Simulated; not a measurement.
**Relaxation of Hf2Ge**

The start is Hf2Ge, a borrowed structure type, volume estimated. Where does it settle when we relax cell and atoms, and what is it like there?

All numbers below are computed with an electronic-structure code (DFT, r2SCAN, no spin polarisation, plane waves, PAW).

It takes space group Fm-3m (No. 225, cubic). Conventional cell: a = 6.685 Å, b = 6.685 Å, c = 6.685 Å, α = 90.00°, β = 90.00°, γ = 90.00°. Ge (site symmetry m-3m) is surrounded by 8 Hf at 2.89 Å. Hf (site symmetry -43m) has 4 Ge at 2.89 Å as nearest neighbours.

In its conventional cell, by symmetry (the run takes the cell typed in the input):

```cif
data_structure
_symmetry_space_group_name_H-M 'Fm-3m'
_symmetry_Int_Tables_number 225
_cell_length_a 6.6853
_cell_length_b 6.6853
_cell_length_c 6.6853
_cell_angle_alpha 90.000
_cell_angle_beta 90.000
_cell_angle_gamma 90.000
_cell_volume 298.78
loop_
_atom_site_label
_atom_site_type_symbol
_atom_site_symmetry_multiplicity
_atom_site_Wyckoff_symbol
_atom_site_fract_x
_atom_site_fract_y
_atom_site_fract_z
_atom_site_occupancy
Ge1 Ge 4 a 0.00000 0.00000 0.00000 1
Hf1 Hf 8 c 0.25000 0.75000 0.75000 1
```

The first density is read from a saved solution for the starting cell.

The structure above is the start of the run; the results belong to its end.

```
                                                 quantity                                                                      value
                                                    moves                                                                          3
                                            energy gained                                                             180.2 meV/atom
                                             largest move                                                                     0.00 Å
                     space group (0.01 Å), before / after                                                              Fm-3m / Fm-3m
                                                     cell  a = 4.485 Å, b = 4.485 Å, c = 4.485 Å, α = 60.00°, β = 60.00°, γ = 60.00°
                                                   volume                                                    21.26 Å³/atom (-14.6 %)
                                      pressure at the end                                                                  -0.02 GPa
           formation energy (elements from separate runs)                                                              -0.24 eV/atom
                                                character                                                                      metal
density of states, mean within 0.25 eV of the Fermi level                                                        2.8 per eV per cell
                                            Bader charges                                                       Ge -2.08, Hf +1.04 e
```

The volume shrank by 14.6 %, and the atoms end where they began within the cell; the energy fell by 180.2 meV per atom. With 48 symmetry operations imposed, the end may be a saddle point towards distortions that break them. Bands cross the Fermi level: a metal; within 0.25 eV of the Fermi level the density of states averages 2.8 per eV per cell, mostly Hf d (88 %). Set against separate runs on the elements (Ge diamond, Hf hcp), it forms at -0.24 eV per atom, so it is bound against them, though other compounds may compete. By Bader's partition Hf gives up most (+1.04 e) and Ge takes most (-2.08 e).

Caveats: wide smearing.

Which input would start the first run of this session?

One input that does so (others would too):

input.yaml reads:

```yaml
crystal:
  lattice:
    - [0.0, 3.342631, 3.342631]
    - [3.342631, 0.0, 3.342631]
    - [3.342631, 3.342631, 0.0]
  atoms:
    - { symbol: Ge, position: [0.0, 0.0, 0.0] }
    - { symbol: Hf, position: [0.25, 0.25, 0.25] }
    - { symbol: Hf, position: [0.75, 0.75, 0.75] }
  symmetry: { tolerance: 0.0003 }
kpoints:
  mp_grid: { grid: [8, 8, 8], shift: [0, 0, 0] }
magnetization:
  spin_polarized: false
scf:
  occupations: { method: cold, width: 0.2726 }
  lower_state_search: "off"
hamiltonian:
  pseudopotentials: { kind: paw }
  xc: r2scan
basis:
  ecutwfc: 500
  fft_grid_basis: typed
relax:
  max_steps: 40
  cell: { p_target: 0.0 }
output:
  forces: true
  stress: true
  eigenvalues: true
  bader: true
  populations: true
  elf: true
  write_potential: true
  volumetric_format: npy
  dos:
    e_range: [-12, 8]
    de: 0.05
    projected: { site_lists: { Ge: [Ge], Hf: [Hf] } }
checkpoint:
  read: saved_state
```

Run with:

```bash
> dft run input.yaml --threads 2 --pin off --max-ram 3584MiB --backend cpu --events-out ev --progress --plain --runs-dir out
```

The run behind this (3 atoms in its input) needed 47 s (wall time) on 2 threads of Arm Neoverse V1, with a peak memory of 0.66 GiB. The host was shared, so the time is rough. The program was a development build.
